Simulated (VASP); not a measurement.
The system is TaO2.

```
CELL_PARAMETERS angstrom
1.52804 0.88222 4.61985
-1.52804 0.88222 4.61985
0.00000 -1.76443 4.61985
ATOMIC_POSITIONS crystal
Ta 0.00000 0.00000 0.00000
O 0.25200 0.25200 0.25200
O 0.74800 0.74800 0.74800
```

The cell was built by a generator and needn't be a form met in nature.

Base run:

| Property | Result |
| --- | --- |
| Program | VASP 6.6.1 |
| Functional | PBE |
| Potentials or basis | VASP PAW PBE potentials, release 64 (Ta_pv, O) |
| Cutoff | 520 eV |
| k mesh | 7 × 7 × 7 |
| Occupations | gaussian, width 0.05 eV |
| Spin | collinear spin, ferromagnetic start |
| Starting moments | [0.5, 0.0, 0.0] μB |
| Fixed moment | 0 μB |
| Hubbard terms | Ta d U = 2 eV |

Its results: pressure 2.3 GPa; net moment 0.00 μB per cell; largest force 0.250 eV/Å.

Task: The run is repeated on the same cell with these changes: fixed moment from 0 μB to none. What comes out?

Result: Pressure 2.8 GPa; net moment 0.52 μB per cell; site moments Ta +0.36; O +0.02 μB; largest force 0.397 eV/Å.

Caveats: the total moment is fixed, so each spin has its own Fermi level (some runs).

Timing: of two timed runs behind this (PBE+U single point; inputs of 3 atoms), the shorter needed 85 s of wall time and the longer 3.5 min, on one MPI rank of Intel Xeon 6975P-C (Granite Rapids). Launch command: `mpirun -np 1 vasp_std > vasp.out`. The hosts were shared with other jobs.
